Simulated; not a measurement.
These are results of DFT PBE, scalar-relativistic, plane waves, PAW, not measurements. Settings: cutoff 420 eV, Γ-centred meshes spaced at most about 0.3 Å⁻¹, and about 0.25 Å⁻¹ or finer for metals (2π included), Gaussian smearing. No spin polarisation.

All energies are static (0 K, no zero-point motion).

**Question.** Order these relaxed structures of Sc₃B₂Sb by energy, lowest first, with the energy over the lowest of them.
1.

```cif
data_structure
_symmetry_space_group_name_H-M 'P6/mmm'
_symmetry_Int_Tables_number 191
_cell_length_a 6.3695
_cell_length_b 6.3695
_cell_length_c 3.1868
_cell_angle_alpha 90.000
_cell_angle_beta 90.000
_cell_angle_gamma 120.000
_cell_volume 111.97
loop_
_atom_site_label
_atom_site_type_symbol
_atom_site_symmetry_multiplicity
_atom_site_Wyckoff_symbol
_atom_site_fract_x
_atom_site_fract_y
_atom_site_fract_z
_atom_site_occupancy
Sc1 Sc 3 g 0.50000 0.00000 0.50000 1
B1 B 2 c 0.33333 0.66667 0.00000 1
Sb1 Sb 1 a 0.00000 0.00000 0.00000 1
```

2.

```cif
data_structure
_symmetry_space_group_name_H-M 'P4/mmm'
_symmetry_Int_Tables_number 123
_cell_length_a 3.0218
_cell_length_b 3.0218
_cell_length_c 10.8860
_cell_angle_alpha 90.000
_cell_angle_beta 90.000
_cell_angle_gamma 90.000
_cell_volume 99.40
loop_
_atom_site_label
_atom_site_type_symbol
_atom_site_symmetry_multiplicity
_atom_site_Wyckoff_symbol
_atom_site_fract_x
_atom_site_fract_y
_atom_site_fract_z
_atom_site_occupancy
Sc1 Sc 2 h 0.50000 0.50000 0.22932 1
Sc2 Sc 1 d 0.50000 0.50000 0.50000 1
B1 B 2 g 0.00000 0.00000 0.35416 1
Sb1 Sb 1 a 0.00000 0.00000 0.00000 1
```

**Answer.** 2 (0 meV/atom), 1 (61 meV/atom). Forms: cell 2 P4/mmm; cell 1 P6/mmm. Counting B or Sb atoms around Sc (for each partner element, those within 1.25 times its shortest distance or 1.15 times the sum of covalent radii, where it is the nearest in units of that sum or under 1.3; a plus sign parts groups by distance over the sum of covalent radii): cell 2 has Sc 8; cell 1 has Sc 4+4. Cell 2 holds Sb–Sb nets (shortest 3.02 Å); in cell 1 the shortest Sb–Sb distance is 3.19 Å, near bonding range too. Both come from invented guesses.

Spin–orbit coupling, which can matter for Sb, is left out. Cells relaxed within their symmetry can be saddle points. Some structure types and database cells were kept out of the candidates from the start, so a known form may be missing.
